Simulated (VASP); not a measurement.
A run of VASP 6.6.1 is set up as follows.

Contents of INCAR:

```
PREC = Accurate
ENCUT = 520
EDIFF = 1E-6
ISMEAR = 0
SIGMA = 0.05
LREAL = Auto
LASPH = T
NELM = 100
ALGO = Fast
ISIF = 2
LWAVE = F
LCHARG = F
NBANDS = 55
```

Contents of KPOINTS:

```
regular mesh
0
Gamma
  2 2 1
```

Contents of POSCAR:

```
B9HN10
1.0
    7.5300000000      0.0000000000      0.0000000000
   -3.7650000000      6.5211710000      0.0000000000
    0.0000000000      0.0000000000     12.0000000000
B N H
9 10 1
Direct
    0.0008905297      0.0023424227      0.0841167045
    0.0064434241      0.3374006009      0.0832347004
    0.0008924174      0.6670373278      0.0840605003
    0.3238834008     -0.0038631135      0.0686961487
    0.3391790875      0.3374830808      0.0865540672
    0.3392059067      0.6701017287      0.0866452719
    0.6726002185      0.0067549451      0.1034659914
    0.6726083789      0.3342510919      0.1030175042
    0.6690250582      0.6687162459      0.0984290922
    0.2240594459      0.1134667711      0.0770480372
    0.2288245250      0.4485924448      0.0829890559
    0.2240620627      0.7790300776      0.0772818033
    0.5517158319      0.1100487112      0.0659534540
    0.5585985159      0.4464189799      0.1003394892
    0.5585591719      0.7805008629      0.1004557098
    0.8959270964      0.1160378054      0.0860464855
    0.8958834404      0.4482951566      0.0857515049
    0.8917950566      0.7801161134      0.0903756479
    0.6139106480      0.1409514210      0.1892519543
    0.4828694836      0.0754111257      0.2371195772
```

Potentials or basis: VASP PAW LDA potentials, release 64 (B, N, H).

Launch:

```bash
$ cat potpaw_LDA.64/B/POTCAR potpaw_LDA.64/N/POTCAR potpaw_LDA.64/H/POTCAR > POTCAR
$ mpirun -np 1 vasp_std > vasp.out
```

**Question.** Predict the band gap on the k mesh.

**Answer.** 3.65 eV, indirect (least direct gap 3.79 eV).

**Question.** Predict the largest force.

**Answer.** 0.134 eV/Å.

Forces in eV/Å, atoms in the order of the input:
```
B   -0.014 -0.018 -0.019
B   -0.015  0.002 -0.023
B   -0.017 -0.024 -0.012
B    0.005  0.009  0.000
B    0.010  0.003  0.001
B   -0.003 -0.002  0.008
B    0.031  0.019 -0.001
B    0.027  0.018  0.014
B    0.016  0.004  0.005
N    0.000  0.016  0.002
N    0.001  0.009  0.019
N    0.023 -0.012 -0.010
N   -0.050 -0.022 -0.123
N   -0.019 -0.011 -0.012
N   -0.016 -0.001 -0.002
N    0.019 -0.009 -0.004
N    0.014  0.021  0.002
N    0.002  0.006  0.005
N    0.033  0.019  0.104
H   -0.046 -0.027  0.044
```

Caveat: the k mesh is coarse (spacing up to 0.48 Å⁻¹), so the values aren't converged.

The LDA single point behind this (20 atoms in its input) took 4.4 min on one MPI rank of Intel Xeon Platinum 8259CL (Skylake/Cascade Lake). The host was shared with other jobs, which can slow a run.
